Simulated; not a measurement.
Method: DFT PBE, scalar-relativistic, plane waves, PAW. Cutoff 420 eV, Γ-centred meshes of about 0.25 Å⁻¹ or finer for metals and 0.3 Å⁻¹ for insulators (2π included), Gaussian smearing. No spin polarisation.

Relaxed forms of Sc₂GeTe₅:

Cell 1. Space group Pbam (No. 55), orthorhombic, a = 8.041 Å, b = 12.671 Å, c = 4.264 Å. Around Sc lie 8 Te at 3.06–3.23 Å; Ge has 6 Te at 2.83–2.91 Å; around Te on a site of symmetry m lie 1 Ge at 2.91 Å and 4 Sc at 3.12–3.20 Å; Te on a second site of symmetry m is surrounded by 2 Ge at 2.83 Å, 2 Te at 3.15 Å and 2 Sc at 3.16–3.23 Å; 1 more site not described.

Cell 2. Space group Cmcm (No. 63), orthorhombic, a = 5.940 Å, b = 14.279 Å, c = 13.079 Å. Sc is surrounded by 6 Te at 2.86–2.98 Å; Ge is surrounded by 2 Te at 2.77 Å and 4 Te at 2.98–3.11 Å; Te on a site of symmetry m is surrounded by 1 Te at 2.88 Å, 2 Sc at 2.91–2.92 Å and 1 Ge at 3.11 Å; around Te on a second site of symmetry m lie 1 Ge at 2.77 Å and 3 Sc at 2.92–2.98 Å; 1 more site not described.

**Question.** Order them by Kohn–Sham gap, widest first, and say which is lowest in energy.

**Answer.** Gaps on the mesh: 0.52 eV for cell 2, none for cell 1. Lowest in energy is cell 2; cell 1 lies 98 meV/atom higher. The lowest form also has the widest gap. Counting Te atoms around Ge and Sc (those within 1.25 times the shortest such distance or 1.15 times the sum of covalent radii): cell 1 (Pbam, 27.2 Å³/atom) has Sc 8, Ge 6; cell 2 (Cmcm, 34.7 Å³/atom) has Sc 6, Ge 6 and Te–Te pairs (shortest 2.88 Å).

Gaps are read on each cell's k mesh and can be smaller between its points; Kohn–Sham gaps at this level usually fall short of measured ones, and a small gap can close altogether. These runs have no spin–orbit coupling, which can matter for Te. Trial moments fell under 0.15 μB along the way in Pbam; another start might hold them. Cells relaxed within their symmetry can be saddle points. Some types were kept out of the candidates beforehand, so the set may lack a known form.

Wall-clock times with 16 atoms in the input, where recorded: PBE single point, 1.8 min; PBE cell relaxation (2 runs), 14 to 17 min each. They ran on one thread of Intel Xeon 6975P-C (Granite Rapids). Launch command: `dft run input.yaml --threads 1 --pin off --max-ram 2560MiB --backend cpu --events-out ev --progress --plain --runs-dir out`. This isn't a like-for-like benchmark. The hosts were shared, so the times are rough. The program was a development build.
